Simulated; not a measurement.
input.yaml

```yaml
crystal:
  lattice:
    - [0.0, 3.5183295318, 3.5183295318]
    - [3.5183295318, 0.0, 3.5183295318]
    - [3.5183295318, 3.5183295318, 0.0]
  atoms:
    - { symbol: Rb, position: [0.0, 0.0, 0.0] }
hamiltonian:
  xc: pbesol
  pseudopotentials:
    kind: paw
    paw:
      Rb: "pseudopotentials/Rb.paw"
basis:
  ecutwfc: 420
  fft_grid_basis: typed
kpoints:
  mp_grid: { grid: [9, 9, 9], shift: [0, 0, 0] }
magnetization:
  spin_polarized: false
scf:
  occupations: { method: fermi_dirac, width: 0.1 }
  lower_state_search: "off"
output:
  stress: true
  write_density: true
  write_potential: true
  elf: true
  volumetric_format: npy
```

Terminal output

```
Warning: the record states the generating functional pbe (its physics header spells it `PBE`), which answers neither for hamiltonian.xc's functional nor for the pbesol family's — results may be inconsistent (PPs are generated against a specific XC)
Engine: dft, x86_64-unknown-linux-gnu
Pseudopotentials: kind: paw
Pseudopotential: Rb, paw, valence charge 9, recommended cutoff 420 eV (normal) 
Functional definition: PBEsol
  exchange = pbesol_x
  correlation = pbesol_c
Crystal: 1 atoms, lattice volume = 87.104 Å³
Basis set: ecut = 420 eV, 1687 PW (Γ)
Bands: 9, of which v1, the nominal top of the filled ones, is band 5 counted from 1 (4 counted from 0)
Symmetry: 48 space group operations
Space group: Fm-3m (ITA 225), of the structure as read, at distance tolerance 4.4e-5 Å
k-points: 35 of 729
Non-local potential: Rb, projectors of the file, l = 0: 3, l = 1: 2, l = 2: 2
PAW form: soft (Blöchl's): semilocal exchange-correlation on the pseudo side does not see the compensation charge
PAW frozen core: Rb, regenerated for the run's functional, and the local potential with it (the file was generated under x = pbe(κ = 0.804, μ = 0.2195149727645171), c = pbe(β = 0.06672455060314922))
PAW one-centre angular grid: Rb, 110 points (default); XC on 64 Gauss nodes
Initial density: superposition of atomic densities (neutral atoms: chi_scale 0, normalization atom), corrected by the library's trained network
Initial wavefunctions: pseudopotential atomic-orbital guess
Functional: x = pbesol(κ = 0.804, μ = 0.12345679012345678), c = pbesol(β = 0.046)
SCF iter   1: F=—  HF=-3217.007461 eV  |F-HF|=—  |Δ(HF+E_count)|=         —  Δρ=5.74e-4  dr2=1.14e-4  ethr=1.77e-3  ⟨swp⟩=7.4  Hψ=2621  notcnv=0
SCF iter   2: F=—  HF=-3217.008121 eV  |F-HF|=—  |Δ(HF+E_count)|=   6.61e-4  Δρ=2.79e-4  dr2=4.78e-5  ethr=1.26e-6  ⟨swp⟩=3.1  Hψ=853  notcnv=0
SCF iter   3: F=—  HF=-3217.008146 eV  |F-HF|=—  |Δ(HF+E_count)|=   2.44e-5  Δρ=6.43e-5  dr2=7.09e-6  ethr=5.31e-7  ⟨swp⟩=2.7  Hψ=481  notcnv=0
SCF iter   4: F=—  HF=-3217.008148 eV  |F-HF|=—  |Δ(HF+E_count)|=   2.63e-6  Δρ=2.55e-5  dr2=1.59e-6  ethr=7.88e-8  ⟨swp⟩=1.3  Hψ=327  notcnv=0
SCF iter   5: F=—  HF=-3217.008149 eV  |F-HF|=—  |Δ(HF+E_count)|=   3.17e-7  Δρ=1.41e-5  dr2=3.12e-7  ethr=1.76e-8  ⟨swp⟩=1.0  Hψ=315  notcnv=0
SCF iter   6: F=-3217.008149 eV  HF=-3217.008149 eV  |F-HF|=2.84e-10  |Δ(HF+E_count)|=   5.17e-8  Δρ=2.07e-6  dr2=7.28e-9  ethr=1.11e-9  ⟨swp⟩=10.1  Hψ=2274  notcnv=0
SCF 1 converged in 6 iterations: F = -3217.008149 eV  dr2 = 7.28e-9
SCF converged after 6 iterations
Free energy (F): -3217.008149 eV
Harris-Foulkes:  -3217.008149 eV  (|F-HF|=2.84e-10)
Internal energy: -3216.979277 eV  (E = F + TS)
E sigma→0 (E₀):  -3216.993713 eV
Entropy (-TS):   -0.028871 eV (-28.871 meV/atom)
Fermi energy:    2.071876 eV
--- Per-component energies (eV) ---
  E_band       = -117.334474
  E_kinetic    = 190.878261
  E_local      = -701.271309  (includes V_loc(G=0)·N_el)
  E_nonlocal   = 175.159107
  E_hartree    = 195.160714
  E_xc         = -127.765786
  E_vxc        = -134.287617  (∫ρ·V_xc dr)
  E_paw        = -2569.278817  (= ΣΔE_a)
  E_vpaw       = -38.132933  (= ΣTr[D̂ρ^β])
  E_aug_tail   = -0.000001  (compensation charges beyond the density's cutoff)
  E_ewald      = -379.985119
  E_core_change = 0.123671  (= ΣΔE_core)
  E_smearing   = -0.028871  (= −TS)
  E_closure    = 0.000000  (closes the sum)
  Σ components = -3217.008149   (vs F -3217.008149, Δ=0.00e0)
--- Stress (GPa, compression-positive) ---
       -0.014859       0.000000       0.000000
        0.000000      -0.014859      -0.000000
       -0.000000      -0.000000      -0.014859
  P = ⅓ Tr σ = -0.0149 GPa (-0.149 kbar)
--- Band table (eV; the first three rows and the last of 35) ---
  k-point 0: bands = ["-26.7670", "-10.8083", "-10.8083", "-10.8083", "0.0239", "5.6943", "5.6943", "5.6943", "7.0805"]
  k-point 1: bands = ["-26.7664", "-10.8216", "-10.8101", "-10.8101", "0.1670", "5.3169", "5.7532", "5.7532", "6.9236"]
  k-point 2: bands = ["-26.7650", "-10.8549", "-10.8146", "-10.8146", "0.5796", "4.5825", "5.7873", "5.7873", "6.8469"]
  k-point 34: bands = ["-26.7608", "-10.8877", "-10.8737", "-10.8467", "3.0021", "3.6550", "3.6792", "4.8889", "7.4170"]
```

Run time: the PBEsol equation of state behind this took 0.91 s of wall time on 2 threads of Intel Xeon Platinum 8559C (Emerald Rapids). The host was shared, and the program was a development build.
